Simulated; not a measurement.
# A Ga vacancy in spinel MgGa2O4, 55 atoms, charge −3

Method: DFT, PBEsol, PAW, plane waves.

Command:

```sh
dft run in.yaml --threads 8 --pin off --max-ram 118750MiB --runs-dir r --events-out ev --progress --plain --backend cuda --devices 0, --max-vram 170GiB
```

The input less its lattice and atoms:

```yaml
crystal:
  symmetry: { detect: false }
kpoints:
  mp_grid: { grid: [1, 1, 1], shift: [0.25, 0.25, 0.25] }
hamiltonian:
  xc: pbesol
total_charge: -3
scf:
  occupations: { method: fermi_dirac, width: 0.01 }
relax:
  f_tol: 0.03
  max_steps: 80
  escape_saddle: false
  adjacent_minimum: "off"
output:
  forces: true
  eigenvalues: true
  populations: true
  charged_corrections: { epsilon: 9.5 }
```

Start:

```
Mg Ga O
1.0
     8.35997    0.00000    0.00000
     0.00000    8.35997    0.00000
     0.00000    0.00000    8.35997
Mg Ga O
8 15 32
Direct
  0.87195 0.37484 0.37509
  0.37098 0.87392 0.37813
  0.37897 0.37626 0.87450
  0.12561 0.12626 0.12574
  0.87177 0.87032 0.87422
  0.62361 0.62386 0.12435
  0.62784 0.12794 0.62379
  0.12917 0.62859 0.62511
  0.49909 0.99925 0.99474
  0.74287 0.25075 0.99908
  0.74324 0.00022 0.25061
  0.00088 0.50033 0.00271
  0.24742 0.75446 0.99816
  0.00273 0.99810 0.50022
  0.25137 0.24857 0.50061
  0.25164 0.50126 0.24520
  0.50059 0.25165 0.25240
  0.74749 0.75018 0.50212
  0.24893 0.99929 0.75219
  0.74991 0.49932 0.74899
  0.99926 0.75032 0.25216
  0.99876 0.24765 0.75309
  0.49830 0.74874 0.74927
  0.50728 0.01186 0.24042
  0.73984 0.24242 0.23743
  0.51078 0.23787 0.01239
  0.73837 0.00967 0.01271
  0.01179 0.50968 0.24269
  0.23847 0.73444 0.23938
  0.00963 0.73515 0.01084
  0.23943 0.51233 0.00850
  0.00798 0.01092 0.73761
  0.24001 0.23569 0.73676
  0.01225 0.23777 0.50820
  0.23650 0.01355 0.51168
  0.26169 0.26521 0.26020
  0.49230 0.48952 0.25803
  0.49034 0.25972 0.49044
  0.26014 0.48803 0.48571
  0.50851 0.51044 0.74107
  0.73882 0.73769 0.73191
  0.51052 0.73948 0.51103
  0.73781 0.51052 0.50936
  0.76064 0.75865 0.25778
  0.98903 0.99153 0.26197
  0.99048 0.75835 0.49051
  0.76195 0.99282 0.48787
  0.75992 0.26022 0.75804
  0.98889 0.48553 0.75984
  0.99378 0.26064 0.99286
  0.76131 0.48777 0.98918
  0.26336 0.76168 0.75797
  0.48777 0.99125 0.76167
  0.48779 0.76254 0.99163
  0.26215 0.99185 0.99135
```

Steps:

| step | energy less the first (eV) | largest force component (eV/Å) |
| --- | --- | --- |
| start | 0.000 | 2.878 |
| 1 | -2.576 | 1.472 |
| 2 | -3.227 | 0.357 |
| 3 | -3.320 | 0.032 |
| 4 | -3.321 | 0.005 |

A structure on the way, about -3.23 eV from the start:

```
Mg Ga O
1.0
     8.35997    0.00000    0.00000
     0.00000    8.35997    0.00000
     0.00000    0.00000    8.35997
Mg Ga O
8 15 32
Direct
  0.88333 0.37791 0.37768
  0.37753 0.88383 0.37774
  0.37772 0.37791 0.88384
  0.12474 0.12486 0.12469
  0.87474 0.87499 0.87485
  0.62186 0.62195 0.11608
  0.62167 0.11620 0.62204
  0.11580 0.62194 0.62196
  0.49970 0.99985 0.99985
  0.74903 0.25060 0.99978
  0.74896 0.99993 0.25047
  0.99969 0.49993 0.99983
  0.25048 0.74913 0.99986
  0.99961 0.00002 0.49977
  0.25937 0.25971 0.50298
  0.25947 0.50309 0.25962
  0.50280 0.25951 0.25953
  0.74001 0.74034 0.49669
  0.25038 0.00003 0.74914
  0.73997 0.49684 0.74011
  0.99973 0.74921 0.25055
  0.99966 0.25071 0.74903
  0.49644 0.74021 0.74001
  0.51391 0.00978 0.23322
  0.74307 0.23975 0.23967
  0.51403 0.23324 0.00958
  0.74202 0.01120 0.01116
  0.00962 0.51426 0.23329
  0.23956 0.74345 0.23963
  0.01099 0.74228 0.01115
  0.23309 0.51422 0.00978
  0.01098 0.01129 0.74214
  0.23955 0.23992 0.74339
  0.00956 0.23352 0.51415
  0.23311 0.01001 0.51418
  0.25835 0.25853 0.25839
  0.48046 0.48059 0.22536
  0.48047 0.22578 0.48066
  0.22565 0.48088 0.48066
  0.51881 0.51909 0.77378
  0.74102 0.74138 0.74113
  0.51881 0.77414 0.51890
  0.77379 0.51919 0.51901
  0.75984 0.76009 0.25641
  0.98833 0.98868 0.25750
  0.98978 0.76652 0.48550
  0.76615 0.99011 0.48544
  0.75979 0.25657 0.75988
  0.98969 0.48568 0.76637
  0.98828 0.25754 0.98845
  0.76622 0.48562 0.98987
  0.25628 0.76005 0.75991
  0.48536 0.99000 0.76639
  0.48540 0.76638 0.98999
  0.25731 0.98848 0.98845
```

End:

```xyz
55
Lattice="8.3600 0.0000 0.0000 0.0000 8.3600 0.0000 0.0000 0.0000 8.3600" Properties=species:S:1:pos:R:3 pbc="T T T"
Mg    7.3617    3.1528    3.1516
Mg    3.1507    7.3641    3.1517
Mg    3.1506    3.1530    7.3631
Mg    1.0395    1.0417    1.0406
Mg    7.3150    7.3173    7.3161
Mg    5.2039    5.2062    0.9941
Mg    5.2039    0.9951    5.2051
Mg    0.9928    5.2061    5.2051
Ga    4.1772    8.3594    8.3583
Ga    6.2586    2.0980    8.3582
Ga    6.2585    8.3595    2.0971
Ga    8.3571    4.1795    8.3584
Ga    2.0959    6.2607    8.3583
Ga    8.3572    8.3595    4.1785
Ga    2.1587    2.1607    4.1949
Ga    2.1585    4.1961    2.1599
Ga    4.1940    2.1610    2.1597
Ga    6.1960    6.1980    4.1616
Ga    2.0959    8.3594    6.2597
Ga    6.1958    4.1628    6.1970
Ga    8.3574    6.2610    2.0971
Ga    8.3574    2.0984    6.2597
Ga    4.1606    6.1981    6.1969
O     4.2888    0.0813    1.9550
O     6.2079    2.0000    1.9989
O     4.2889    1.9560    0.0800
O     6.1989    0.0945    0.0934
O     0.0788    4.2913    1.9550
O     1.9978    6.2104    1.9989
O     0.0923    6.2015    0.0935
O     1.9537    4.2911    0.0802
O     0.0924    0.0947    6.2003
O     1.9979    2.0001    6.2092
O     0.0789    1.9561    4.2900
O     1.9537    0.0812    4.2900
O     2.1569    2.1591    2.1580
O     4.0336    4.0360    1.9382
O     4.0338    1.9393    4.0348
O     1.9369    4.0358    4.0349
O     4.3206    4.3230    6.4185
O     6.1976    6.1998    6.1988
O     4.3208    6.4197    4.3218
O     6.4175    4.3229    4.3219
O     6.3567    6.3591    2.1476
O     8.2621    8.2646    2.1566
O     8.2756    6.4030    4.0668
O     6.4007    8.2778    4.0669
O     6.3568    2.1487    6.3579
O     8.2756    4.0680    6.4020
O     8.2621    2.1577    8.2634
O     6.4006    4.0678    8.2768
O     2.1466    6.3589    6.3578
O     4.0656    8.2778    6.4018
O     4.0656    6.4029    8.2768
O     2.1553    8.2644    8.2632
```

Self-consistency was reached.

Time: 3.2 s of wall time on one NVIDIA GB200 with 8 processor threads, on a host shared with other runs; peak host memory 1.8 GiB.

**Question.** How much energy did the relaxation gain, and which atom moved most?

**Answer.** 3.32 eV in 4 steps, from a start with small random displacements; atom 43 (O) moved 0.26 Å, the median atom 0.06 Å (drift of the whole cell removed).
